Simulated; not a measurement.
A sheet of TiTe2 under strain

A free-standing layer, 3 atoms in a cell of 3.680 × 3.680 Å at 120° (1T type), 3.52 Å between its outer nuclei, built from a prototype, its stability not tested in these runs. The program: PBE+D3(BJ), PAW, 420 eV, 15×15×1 mesh. It is strained by x per cent equally along both axes, atoms relaxed; y is the tensile stress along x per length. The small cell can't ripple, as a free sheet would under compression.

| x (%) | y (N/m) | vacuum level over E_F (eV) |
| --- | --- | --- |
| -4.0 | -2.86 | 4.50 |
| -2.0 | -1.32 | 4.60 |
| 0.0 | 0.02 | 4.72 |
| 2.0 | 1.14 | 4.83 |
| 4.0 | 2.09 | 4.90 |
| 7.0 | ? | ? |

Problem. Fit y = c1 x + c2 x² to the other rows, give the stiffness, and predict the missing row.

Solution. Least squares on the rows shown. y = 0.6180 x − 0.02397 x². The stiffness C11 + C12 is 100 c1 = 62 N/m, and the parabola would peak at x = 13 %, far outside the rows, so that is no strength. At x = 7.0 the fit asked for gives 3.15 N/m. The run gave 3.24 N/m, so the fit is 0.09 N/m too low, 1.5 % of the span of the series, against an rms of 0.01 N/m on the fitted rows. The row lies outside the fitted range. With a term in x³ added, a fit to the same known rows predicts 3.23 N/m, so most of the miss is curvature that the known rows already hold.

In the withheld run the vacuum level lies 4.99 eV over E_F.

Wall time of the runs with 3 atoms in the input, where recorded: PBE+D3(BJ) relaxation (5 runs), 58 to 73 s each; PBE+D3(BJ) cell relaxation, 72 s. They ran on one thread (processor not recorded). The times give a sense of scale, and aren't a controlled comparison. The program was a development build.
